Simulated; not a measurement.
# ThSi (CsCl-type structure)

Computed with an electronic-structure code (plane waves, PAW, 500 eV cutoff): r²SCAN, scalar-relativistic, no spin polarisation, 10×10×10 k-mesh, Gaussian smearing of 0.05 eV. The datasets are the program's generated set soft_2.

```
Th Si
1.0
     3.63793    0.00000    0.00000
     0.00000    3.63793    0.00000
     0.00000    0.00000    3.63793
Th Si
1 1
Cartesian
  0.0000 0.0000 0.0000
  1.8190 1.8190 1.8190
```

The start was a prototype's sites filled with these elements. The Crystallography Open Database lists the compound in space group Pnma, so this is a trial structure.

Cell and atoms are those of this level's equilibrium.

The cell has space group Pm-3m (read at 0.01 Å). In it the stress is -0.03, -0.03, -0.03, 0.00, 0.00, 0.00 GPa and the largest force component 0.000 eV/Å. Each change below starts from this cell, without further relaxation. Stress is in GPa, positive in compression, in the order xx, yy, zz, yz, xz, xy; energies are counted from the cell above and are free energies with the smearing's entropy, which match forces and stress in a metal.

Task: What happens when atom 2 (Si) is moved by 0.20 Å along x?

Result: The energy changes by 46.2 meV per cell, and the force on it along the shift is -0.419 eV/Å (−F/u = 2.10 eV/Å²). Stress: -1.94, 2.36, 2.36, 0.00, 0.00, 0.00.
```tsv
atom	Fx (eV/Å)	Fy	Fz
Th1	0.419	0.000	0.000
Si2	-0.419	0.000	0.000
```
In a harmonic crystal the energy would rise by −½F·u = ½ × 2.10 × 0.20² eV = 41.9 meV, close to the run's value; the rest is anharmonic or numerical.

Task: What stress follows from an engineering strain of -2 % in xz, atoms carried along?

Result: -0.01, 0.16, -0.01, 0.00, -1.03, 0.00 GPa; the energy changes by -2.7 meV per cell.
The stress changes with the wrong sign for a stable crystal (a clamped-atom constant of about -51 GPa), so the cell is unstable against this strain on this mesh; in a metal a finer mesh can change the sign.

Task: All atoms and the cell are disturbed at random:
```xyz
2
Lattice="3.5509 0.0164 0.0112 0.0164 3.6618 -0.0239 0.0112 -0.0239 3.6716" Properties=species:S:1:pos:R:3 pbc="T T T"
Th    0.0091    0.0224    0.0103
Si    1.7802    1.8047    1.8191
```
Give the energy change, the stress and the forces.

Result: -14.5 meV per cell; stress -2.39, 2.16, 2.52, -0.43, 0.43, 0.62 GPa.
```tsv
atom	Fx (eV/Å)	Fy	Fz
Th1	-0.029	-0.143	-0.076
Si2	0.029	0.143	0.076
```

Scalar-relativistic only: spin–orbit splittings of the heavy atoms' levels are missing. A displaced or strained copy of the relaxed cell lay 7.4 meV/atom lower, so the structure isn't a true minimum at this level.

Cost: 4 timed runs behind this (r2SCAN single point; inputs of 2 atoms) needed 10 to 42 s of wall time each, on 2 threads of Arm Neoverse V1. Launch command: `dft run input.yaml --threads 2 --pin off --max-ram 3072MiB --backend cpu --events-out ev --progress --plain --runs-dir out`. The hosts were shared with other jobs. The program was a development build.
